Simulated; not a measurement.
input.yaml

```yaml
crystal:
  lattice:
    - [3.2446090119, 0.0, 0.0]
    - [0.0, 3.2446090119, 0.0]
    - [0.0, 0.0, 3.2446090119]
  atoms:
    - { symbol: La, position: [0.0, 0.0, 0.0] }
hamiltonian:
  xc: rpbe
  pseudopotentials:
    kind: paw
    paw:
      La: "pseudopotentials/La.paw"
basis:
  ecutwfc: 420
  fft_grid_basis: typed
kpoints:
  mp_grid: { grid: [11, 11, 11], shift: [0, 0, 0] }
magnetization:
  spin_polarized: false
scf:
  occupations: { method: fermi_dirac, width: 0.1 }
  lower_state_search: "off"
output:
  stress: true
```

and its output:

```
Engine: dft, x86_64-unknown-linux-gnu
Pseudopotentials: kind: paw
Pseudopotential: La, paw, valence charge 11, recommended cutoff 420 eV (normal) 
Functional definition: RPBE
  parameter kappa = 0.804
  parameter beta = 0.06672455060314922
  exchange = rpbe_x(kappa = kappa, mu = beta*pi^2/3)
  correlation = pbe_c(beta = beta)
Crystal: 1 atoms, lattice volume = 34.158 Å³
Basis set: ecut = 420 eV, 691 PW (Γ)
Bands: 10, of which v1, the nominal top of the filled ones, is band 6 counted from 1 (5 counted from 0)
Symmetry: 48 space group operations
Space group: Pm-3m (ITA 221), of the structure as read, at distance tolerance 3.2e-5 Å
k-points: 56 of 1331
Non-local potential: La, projectors of the file, l = 0: 3, l = 1: 2, l = 2: 2, l = 3: 3
PAW form: soft (Blöchl's): semilocal exchange-correlation on the pseudo side does not see the compensation charge
PAW frozen core: La, regenerated for the run's functional, and the local potential with it (the file was generated under x = pbe(κ = 0.804, μ = 0.2195149727645171), c = pbe(β = 0.06672455060314922))
PAW one-centre angular grid: La, 590 points (default); XC on 64 Gauss nodes
Initial density: superposition of atomic densities (neutral atoms: chi_scale 0, normalization atom), corrected by the library's trained network
Initial wavefunctions: pseudopotential atomic-orbital guess
Functional: x = rpbe, c = pbe(β = 0.06672455060314922)
SCF iter   1: F=—  HF=-6259.221457 eV  |F-HF|=—  |Δ(HF+E_count)|=         —  Δρ=1.96e-3  dr2=9.71e-4  ethr=1.77e-3  ⟨swp⟩=3.8  Hψ=2650  notcnv=0
SCF iter   2: F=—  HF=-6259.221870 eV  |F-HF|=—  |Δ(HF+E_count)|=   4.13e-4  Δρ=1.30e-3  dr2=4.88e-4  ethr=8.83e-6  ⟨swp⟩=2.4  Hψ=1285  notcnv=0
SCF iter   3: F=—  HF=-6259.222182 eV  |F-HF|=—  |Δ(HF+E_count)|=   3.12e-4  Δρ=2.18e-4  dr2=1.12e-5  ethr=4.43e-6  ⟨swp⟩=2.4  Hψ=722  notcnv=0
SCF iter   4: F=—  HF=-6259.222185 eV  |F-HF|=—  |Δ(HF+E_count)|=   2.75e-6  Δρ=6.99e-5  dr2=6.73e-7  ethr=1.02e-7  ⟨swp⟩=2.6  Hψ=837  notcnv=0
SCF iter   5: F=—  HF=-6259.222186 eV  |F-HF|=—  |Δ(HF+E_count)|=   8.66e-7  Δρ=2.94e-5  dr2=3.11e-7  ethr=6.11e-9  ⟨swp⟩=2.0  Hψ=919  notcnv=0
SCF iter   6: F=-6259.222185 eV  HF=-6259.222185 eV  |F-HF|=6.63e-9  |Δ(HF+E_count)|=   5.90e-8  Δρ=5.15e-6  dr2=4.93e-9  ethr=9.09e-10  ⟨swp⟩=3.6  Hψ=2176  notcnv=0
SCF 1 converged in 6 iterations: F = -6259.222185 eV  dr2 = 4.93e-9
SCF converged after 6 iterations
Free energy (F): -6259.222185 eV
Harris-Foulkes:  -6259.222185 eV  (|F-HF|=6.63e-9)
Internal energy: -6259.155644 eV  (E = F + TS)
E sigma→0 (E₀):  -6259.188915 eV
Entropy (-TS):   -0.066541 eV (-66.541 meV/atom)
Fermi energy:    12.064396 eV
--- Per-component energies (eV) ---
  E_band       = -34.253181
  E_kinetic    = 196.057081
  E_local      = -329.944732  (includes V_loc(G=0)·N_el)
  E_nonlocal   = 94.620680
  E_hartree    = 108.060059
  E_xc         = -140.430013
  E_vxc        = -148.791679  (∫ρ·V_xc dr)
  E_paw        = -5425.647274  (= ΣΔE_a)
  E_vpaw       = -62.314141  (= ΣTr[D̂ρ^β])
  E_aug_tail   = -0.000000  (compensation charges beyond the density's cutoff)
  E_ewald      = -761.815275
  E_core_change = -0.056169  (= ΣΔE_core)
  E_smearing   = -0.066541  (= −TS)
  E_closure    = 0.000000  (closes the sum)
  Σ components = -6259.222185   (vs F -6259.222185, Δ=0.00e0)
--- Stress (GPa, compression-positive) ---
        3.349733       0.000000       0.000000
        0.000000       3.349733       0.000000
        0.000000       0.000000       3.349733
  P = ⅓ Tr σ = 3.3497 GPa (33.497 kbar)
```

Launched by

```sh
dft run input.yaml --threads 2 --pin off --max-ram 5120MiB --backend cpu --events-out ev --progress --plain --runs-dir out
```

On 2 threads of Intel(R) Xeon(R) Platinum 8488C (Sapphire Rapids) (shared host) this took about 0.57 s of wall time and 0.92 s of CPU time.
